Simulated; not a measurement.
**AlP at fixed geometry**

The system is AlP, a crystal from a database, its volume scaled a little. Wanted, at the geometry given: whether it is a metal or has a gap, how the charge is shared and how far the cell is from equilibrium.

Program: an electronic-structure code. Level of theory: DFT, r2SCAN, no spin polarisation, plane waves, PAW. These are calculated values, not measurements.

**The experiment to reproduce.**

From a printed reference work, data compilation, for a bulk crystal of AlP at 4.2 K: band gap 2.505 eV (indirect).

The runs below are set against these values where they give the same quantity.

## (1) Geometry

It takes space group F-43m (No. 216, cubic). Conventional cell: a = 5.486 Å, b = 5.486 Å, c = 5.486 Å, α = 90.00°, β = 90.00°, γ = 90.00°. Around Al (site symmetry -43m) lie 4 P at 2.38 Å. Around P (site symmetry -43m) lie 4 Al at 2.38 Å.

Its coordinates follow in the input file.

The run starts from a saved solution of this cell (checkpoint.read), perhaps found on another mesh.

## (2) The run

File input.yaml:

```yaml
crystal:
  lattice:
    - [0.0, 2.743105, 2.743105]
    - [2.743105, 0.0, 2.743105]
    - [2.743105, 2.743105, 0.0]
  atoms:
    - { symbol: Al, position: [0.0, 0.0, 0.0] }
    - { symbol: P, position: [0.25, 0.25, 0.25] }
  symmetry: { tolerance: 0.0003 }
kpoints:
  mp_grid: { grid: [8, 8, 8], shift: [0, 0, 0] }
  band_path:
    path:
      - [0.0, 0.0, 0.0]
      - [-0.5, -0.5, 0.0]
      - [-0.375, -0.375, 0.25]
      - [-0.375, 0.0, 0.375]
      - [0.0, 0.0, 0.0]
      - [0.0, 0.0, 0.5]
      - [-0.5, -0.25, 0.25]
      - [-0.5, -0.5, 0.0]
    npoints: 8
magnetization:
  spin_polarized: false
scf:
  occupations: { method: fermi_dirac }
  lower_state_search: "off"
  max_iter: 200
hamiltonian:
  pseudopotentials: { kind: paw }
  xc: r2scan
basis:
  ecutwfc: 500
  fft_grid_basis: typed
output:
  forces: true
  stress: true
  eigenvalues: true
  bader: true
  populations: true
  elf: true
  write_potential: true
  volumetric_format: npy
  dos:
    e_range: [-12, 8]
    de: 0.05
    projected: { site_lists: { Al: [Al], P: [P] } }
checkpoint:
  read: saved_state
```

Log:

```text
Warning: RAYON_NUM_THREADS=1 ignored (pool sized by the plan → 1); use --threads N
Engine: dft, x86_64-unknown-linux-gnu
Pseudopotentials: kind: paw
Pseudopotential: Al, paw, valence charge 3, recommended cutoff 500 eV (meta_gga), Al.paw
Pseudopotential: P, paw, valence charge 5, recommended cutoff 500 eV (meta_gga), P.paw
Functional definition: r2SCAN
  parameter k0 = 0.174
  parameter k1 = 0.065
  parameter a1 = 4.9479
  exchange = r2scan_x(k0 = k0, k1 = k1, a1 = a1)
  correlation = r2scan_c
Crystal: 2 atoms, lattice volume = 41.282 Å³
Basis set: ecut = 500 eV, 1067 PW (Γ), exchange–correlation on 120×120×120 points (64 copies of the dense FFT grid, shifted against one another)
Bands: 8, of which v1, the nominal top of the filled ones, is band 4 counted from 1 (3 counted from 0)
Symmetry: 24 space group operations
Space group: F-43m (ITA 216), of the structure as read, at distance tolerance 1.0e-3 Å
k-points: 29 of 512 (time reversal used)
Non-local potential: Al, projectors of the file, l = 0: 2, l = 1: 2, l = 2: 1
Non-local potential: P, projectors of the file, l = 0: 2, l = 1: 2, l = 2: 2
PAW form: soft (Blöchl's): semilocal exchange-correlation on the pseudo side does not see the compensation charge
PAW frozen core: Al, regenerated for the run's functional (the file was generated under x = pbe(κ = 0.804, μ = 0.2195149727645171), c = pbe(β = 0.06672455060314922))
PAW frozen core: P, regenerated for the run's functional (the file was generated under x = pbe(κ = 0.804, μ = 0.2195149727645171), c = pbe(β = 0.06672455060314922))
PAW one-centre angular grid: Al, 302 points (default); XC on 160 Gauss nodes
PAW one-centre angular grid: P, 302 points (default); XC on 160 Gauss nodes
Initial density: read from a saved state, or passed on in memory by an earlier SCF of this step, an earlier step, the calling program or the single point that the run made first
Initial wavefunctions: pseudopotential atomic-orbital guess
Functional: x = r2scan, c = r2scan; τ floored in thin density (d = 2e-4 eV/Å³)
iter 1 solved again at ethr=2.53e-7 eV; its pass at ethr=3.10e-3 eV (dr2=2.03e-5 eV) is discarded
SCF iter   1: F=-1301.065961 eV  HF=-1301.065773 eV  |F-HF|=1.88e-4  |Δ(HF+E_count)|=         —  Δρ=2.00e-4  dr2=4.84e-6  dr2_τ=1.55e-4  ethr=2.53e-7  ⟨swp⟩=3.2  Hψ=2776  notcnv=0
preconditioner: auto → none  [insulator: Δε(μ)=1.933 eV  Ē_g=10.561 eV  σ=0.100 eV  W_gap=1.00  n_scr=8 (ndim 8)  ℏωp=16.3 eV  f_vac=0.000  D(μ)=0.00/eV (n_scr^D=0)  ε∞_Penn≈3.4]
SCF iter   2: F=-1301.065989 eV  HF=-1301.065981 eV  |F-HF|=7.99e-6  |Δ(HF+E_count)|=   2.08e-4  Δρ=9.61e-5  dr2=7.86e-7  dr2_τ=1.88e-6  ethr=6.05e-8  ⟨swp⟩=2.0  Hψ=360  notcnv=0
SCF iter   3: F=-1301.065989 eV  HF=-1301.065989 eV  |F-HF|=3.76e-7  |Δ(HF+E_count)|=   8.02e-6  Δρ=1.93e-5  dr2=7.64e-8  dr2_τ=5.02e-8  ethr=1.25e-9  ⟨swp⟩=10.0  Hψ=2101  notcnv=0
SCF 1 converged in 3 iterations: F = -1301.065989 eV  dr2 = 7.64e-8
NSCF: frozen V_eff on 57 k-points
SCF converged after 3 iterations
Free energy (F): -1301.065989 eV
Harris-Foulkes:  -1301.065989 eV  (|F-HF|=3.76e-7)
Internal energy: -1301.065986 eV  (E = F + TS)
E sigma→0 (E₀):  -1301.065987 eV
Entropy (-TS):   -0.000003 eV (-0.002 meV/atom)
Fermi energy:    5.768560 eV
--- Per-component energies (eV) ---
  E_band       = 1.468035
  E_kinetic    = 93.786495
  E_local      = -82.626016  (includes V_loc(G=0)·N_el)
  E_nonlocal   = 43.270231
  E_hartree    = 25.442565
  E_xc         = -95.586055
  E_vxc        = -96.576666  (∫ρ·V_xc dr)
  E_paw        = -1049.053711  (= ΣΔE_a)
  E_vpaw       = -11.344593  (= ΣTr[D̂ρ^β])
  E_aug_tail   = -0.000000  (compensation charges beyond the density's cutoff)
  E_vtau       = 4.074645  (kinetic-family band-sum trace: ∫τ·v_τ [+ j·A + Jᵃ·Aᵃ] dr)
  E_ewald      = -236.148545
  E_core_change = -0.150950  (= ΣΔE_core)
  E_smearing   = -0.000003  (= −TS)
  E_closure    = -0.000000  (closes the sum)
  Σ components = -1301.065989   (vs F -1301.065989, Δ=0.00e0)
--- Forces (eV/Å), atoms counted from 1 ---
  atom   1  Al     0.00000000    -0.00000000     0.00000000
  atom   2  P     -0.00000000    -0.00000000    -0.00000000
  max |Σ_I F_I| component: 1.11e-16 eV/Å
--- Stress (GPa, compression-positive) ---
       -0.371348       0.000000      -0.000000
       -0.000000      -0.371348       0.000000
       -0.000000       0.000000      -0.371348
  P = ⅓ Tr σ = -0.3713 GPa (-3.713 kbar)
--- Band table (eV; the first three rows and the last of 29) ---
  k-point 0: bands = ["-7.1631", "4.7476", "4.7476", "4.7476", "8.6173", "9.6881", "9.6881", "9.6881"]
  k-point 1: bands = ["-6.9861", "3.5379", "4.5968", "4.5968", "8.9520", "9.9812", "9.9812", "10.3010"]
  k-point 2: bands = ["-6.4893", "1.5463", "4.2944", "4.2944", "8.5330", "10.2971", "10.2971", "12.2492"]
  k-point 28: bands = ["-4.7316", "-0.2319", "1.5215", "1.9094", "9.4469", "11.1609", "11.3286", "11.6524"]
--- Löwdin populations: 2 sites ---
  site symbol       q [e]
     0     Al      2.5581
     1      P      5.3775
  spilling = 0.008062 (of n_electrons = 8.000000)
--- Bader charges: 2 sites ---
  site symbol  charge [e]  shift [e]
     0     Al      2.1840     0.0006
     1      P     -2.1839     0.0006
  estimated error of the sums over rays = 3.8e-4 e
```

Run time: 34 s. Hardware: 1 thread of an x86-64 CPU, shared host; peak memory 0.47 GiB.

## (3) Forces and stress

All forces vanish by the symmetry of the sites.

Principal stresses (compression positive): -0.37, -0.37, -0.37 GPa; their mean, the pressure, is -0.37 GPa.

## (4) Band structure

bands.tsv at the labelled points (eV, zero at the valence-band top on the mesh):

| point | band 2 | band 3 | band 4 | band 5 | band 6 | band 7 |
| --- | --- | --- | --- | --- | --- | --- |
| Γ | 0.00 | 0.00 | 0.00 | 3.87 | 4.94 | 4.94 |
| X | -5.39 | -2.16 | -2.16 | 1.93 | 2.84 | 11.86 |
| U | -5.09 | -3.47 | -1.77 | 2.81 | 5.53 | 9.02 |
| K | -5.09 | -3.47 | -1.77 | 2.81 | 5.53 | 9.02 |
| Γ | 0.00 | 0.00 | 0.00 | 3.87 | 4.94 | 4.94 |
| L | -5.61 | -0.79 | -0.79 | 3.27 | 5.21 | 5.21 |
| W | -4.98 | -3.23 | -2.84 | 4.70 | 6.41 | 6.58 |
| X | -5.39 | -2.16 | -2.16 | 1.93 | 2.84 | 11.86 |

The same bands between the corners:

```
distance (1/Å)  band 4  band 5
          0.00    0.00    3.87
          0.29   -0.48    4.33
          0.57   -1.31    3.25
          0.86   -1.94    2.32
          1.15   -2.16    1.93
          1.25   -2.13    2.07
          1.35   -2.06    2.31
          1.45   -1.94    2.55
          1.55   -1.77    2.81
          1.73   -1.99    3.50
          1.90   -2.27    4.51
          2.08   -1.99    3.50
          2.25   -1.77    2.81
          2.56   -1.11    3.81
          2.86   -0.43    4.74
          3.16   -0.07    4.57
          3.47    0.00    3.87
          3.71   -0.15    4.20
          3.96   -0.45    3.78
          4.21   -0.70    3.40
          4.46   -0.79    3.27
          4.66   -0.97    3.87
          4.86   -1.51    4.35
          5.07   -2.27    4.51
          5.27   -2.84    4.70
          5.41   -2.75    4.03
          5.55   -2.54    3.01
          5.70   -2.28    2.23
          5.84   -2.16    1.93
```

## (5) States by energy

Counts of states in windows (eV from the Fermi level; tetrahedra), total and projected:

| from | to | total | Al s | Al p | P s | P p |
| --- | --- | --- | --- | --- | --- | --- |
| -7.0 | -6.0 | 0.65 | 0.19 | 0.07 | 0.01 | 0.37 |
| -6.0 | -5.0 | 0.90 | 0.23 | 0.09 | 0.05 | 0.52 |
| -5.0 | -4.0 | 0.62 | 0.05 | 0.14 | 0.03 | 0.39 |
| -4.0 | -3.0 | 1.31 | 0.06 | 0.35 | 0.03 | 0.86 |
| -3.0 | -2.0 | 1.73 | 0.04 | 0.41 | 0.02 | 1.25 |
| -2.0 | -1.0 | 0.79 | 0.01 | 0.13 | 0.00 | 0.64 |
| -1.0 | 0.0 | 0.00 | 0.00 | 0.00 | 0.00 | 0.00 |
| 0.0 | 1.0 | 0.00 | 0.00 | 0.00 | 0.00 | 0.00 |
| 1.0 | 2.0 | 0.19 | 0.01 | 0.10 | 0.03 | 0.02 |
| 2.0 | 3.0 | 1.08 | 0.19 | 0.41 | 0.12 | 0.17 |

On the mesh the valence top lies at -1.02 eV and the conduction bottom at 0.91 eV on this scale.

## (6) Charges

Gathered by element (positive charge: electrons given up): Löwdin charges also hold the electrons that the projection spills.

| element | atoms | Bader charge (e) | Bader volume (Å³) | Löwdin charge (e) |
| --- | --- | --- | --- | --- |
| Al | 1 | +2.18 | 6.3 | +0.44 |
| P | 1 | -2.18 | 34.9 | -0.38 |

## (7) Maps of the fields

Maps in the plane spanned by b and c at height 0.000 along a (axes of the input's cell), one cell: b runs left to right (12 points from zero), c bottom to top (12 points), 60° apart. These are the smooth PAW fields, not the true ones near the nuclei.

Valence density. Ten steps from '0' (0.03 e/Å³) to '9' (0.57 e/Å³), finer at the low end (step k begins (100^(k/10) - 1)/99 of the way up):
```
445666556665
666665434566
788765311356
788876410146
789987531135
789998754345
789999876556
789999987666
789999998766
688999998865
468888888864
346777777764
```

ELF. Ten even steps from '0' (0.01) to '9' (0.91):
```
000245445420
111222111222
788742000024
899985100015
799997410014
789998741014
788888875225
899878998424
799988999722
189998999810
018998899810
001787778710
```

Atoms within 0.2 Å of the plane, in fractions of b and c: Al at (0.00, 0.00).

Scans along the contacts give these minima of the density:

| contact | length (Å) | minimum at (fraction) | density (e/Å³) | ELF |
| --- | --- | --- | --- | --- |
| Al1–P2 | 2.376 | none clear | – | – |

```
fraction  Al1–P2
     0.2   0.102
     0.3   0.245
     0.4   0.393
     0.5   0.523
     0.6   0.704
     0.7   0.838
     0.8   0.594
```

(Smooth valence density in e/Å³ at fractions of each contact.)

## (8) Results

| quantity | value |
| --- | --- |
| largest force | 0.000 eV/Å |
| pressure | -0.4 GPa |
| formation energy (elements from separate runs) | -0.74 eV/atom |
| gap (mesh and path) | 1.93 eV, indirect |
| least direct gap | 3.87 eV |
| Bader charges | Al +2.18, P -2.18 e |

In words: There is a gap of 1.93 eV, with the least direct gap at 3.87 eV; within 0.7 eV of the edges the states project mainly on P p (83 %) and Al p (14 %) below and Al p (54 %) and P s (19 %) above. A semilocal functional usually gives too small a gap. Against the elements' reference phases (Al fcc, P black phosphorus; separate runs with the same functional) the formation energy is -0.74 eV per atom, a bound cell by that test. At -0.4 GPa the volume is near equilibrium. Al loses most charge (+2.18 e on average) and P gains most (-2.18 e).

Measured gap of AlP: 2.505 eV (indirect; 4.2 K; a printed reference work, data compilation). This calculation gives 1.93 eV (-22.8 %). The calculation is for zero temperature, without spin-orbit coupling, at a pressure of -0.4 GPa, and reads a Kohn-Sham gap on the points sampled.
